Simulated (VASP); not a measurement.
HfTe2:

```
Hf Te
1.0
     4.64633    0.00000    0.00000
    -2.32316    4.02384    0.00000
     0.00000    0.00000    6.80896
Hf Te
1 2
Direct
  0.00000 0.00000 0.00000
  0.33333 0.66667 0.27728
  0.66667 0.33333 0.72272
```

The cell was built by a generator and needn't be a form met in nature.

```yaml
Program: VASP 6.6.1
Task: relaxation of cell and atoms
Functional: PBE
Dispersion: D3(BJ)
Potentials_or_basis: VASP PAW PBE potentials, release 64 (Hf_pv, Te)
Cutoff: 600 eV
k_mesh: 6 × 6 × 4
Occupations: fermi-dirac, width 0.02 eV
Spin: no spin polarisation
```

At the start: pressure -12.1 GPa; volume 42.43 Å³/atom.

Q: Where does the relaxation end?

A: Over 17 steps the energy falls by 785.0 meV/atom and the volume is 28.72 Å³/atom (-32.3 %); space group P-3m1 (No. 164, to 0.05 Å).

The path:
```tsv
step	energy change (eV)	largest force (eV/Å)	pressure (GPa)	volume (Å³)
1	0.0000	1.9601	-12.06	127.30
2	-1.7431	2.3121	13.37	77.01
3	-2.2062	0.3257	-0.25	88.79
4	-2.2064	0.4143	0.30	88.11
5	-2.3003	0.2833	0.26	87.05
6	-2.3389	0.1585	0.37	84.67
7	-2.3537	0.0329	0.20	85.67
8	-2.3544	0.0009	0.23	85.50
9	-2.3543	0.0120	0.23	85.44
10	-2.3543	0.0771	-0.24	86.04
11	-2.3545	0.0444	-0.01	85.74
12	-2.3547	0.0259	0.01	85.84
13	-2.3548	0.0059	0.02	85.95
14	-2.3548	0.0072	-0.02	86.07
15	-2.3548	0.0088	-0.06	86.19
16	-2.3549	0.0127	0.05	86.12
17	-2.3549	0.0039	0.00	86.15
```

Final structure:
```cif
data_structure
_symmetry_space_group_name_H-M 'P 1'
_symmetry_Int_Tables_number 1
_cell_length_a 3.8856
_cell_length_b 3.8856
_cell_length_c 6.5889
_cell_angle_alpha 90.000
_cell_angle_beta 90.000
_cell_angle_gamma 120.000
_cell_volume 86.15
loop_
_atom_site_label
_atom_site_type_symbol
_atom_site_fract_x
_atom_site_fract_y
_atom_site_fract_z
_atom_site_occupancy
Hf1 Hf 0.00000 0.00000 0.00000 1
Te1 Te 0.33333 0.66667 0.27171 1
Te2 Te 0.66667 0.33333 0.72829 1
```

Caveat: the volume moved by over 15 % at a fixed basis, so the end points are rough.

Cost: the PBE+D3(BJ) cell relaxation behind this (3 atoms in its input) needed 4.2 min (wall time) on one MPI rank of AMD EPYC 9R45 (Zen 5). Launch command: `mpirun -np 1 vasp_std > vasp.out`. The host was shared with other jobs, which can slow a run.
